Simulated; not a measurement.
# SnOs₃: from a trial structure to a relaxed crystal

Theory: DFT PBE, scalar-relativistic, plane waves, PAW. Cutoff 420 eV, Γ-centred k mesh, Gaussian smearing, no spin polarisation in the final step.

A relaxed cell is given with its space group left out.

```yaml
crystal:
  lattice:
    - [0.00000, 3.16904, 3.16904]
    - [3.16904, 0.00000, 3.16904]
    - [3.16904, 3.16904, 0.00000]
  atoms:
    - { symbol: Sn, position: [0.00000, 0.00000, 0.00000] }
    - { symbol: Os, position: [0.50000, 0.50000, 0.50000] }
    - { symbol: Os, position: [0.25000, 0.25000, 0.25000] }
    - { symbol: Os, position: [0.75000, 0.75000, 0.75000] }
```

Formation energies are uncorrected and refer to the elements' standard structures at the same level.

(1) What space group does it have?

(2) How far does it lie from the elements in energy?

(3) Is it a metal?

## Answers

(1) Fm-3m (No. 225). Conventional cell: a = 6.338 Å. Around Sn lie 8 Os at 2.74 Å and 6 Os at 3.17 Å; around Os on Wyckoff site b (1 atom of the primitive cell) lie 8 Os at 2.74 Å and 6 Sn at 3.17 Å; Os on Wyckoff site c (2 atoms of the primitive cell) is coordinated by 4 Os at 2.74 Å, 4 Sn at 2.74 Å and 6 Os at 3.17 Å.

(2) 0.81 eV/atom.

(3) Yes, bands cross the Fermi level on the 12×12×12 mesh.

The final run used a 12×12×12 mesh on its 4-atom cell and 0.10 eV smearing. The k mesh leaves about 4 meV/atom of noise in metals. Spin–orbit coupling is left out. The cell came from a trial start, so SnOs₃ may not exist in this structure.

Cost: 4 runs of about 0.6 core-minutes in all, on Intel Xeon (Ice Lake) (shared hosts).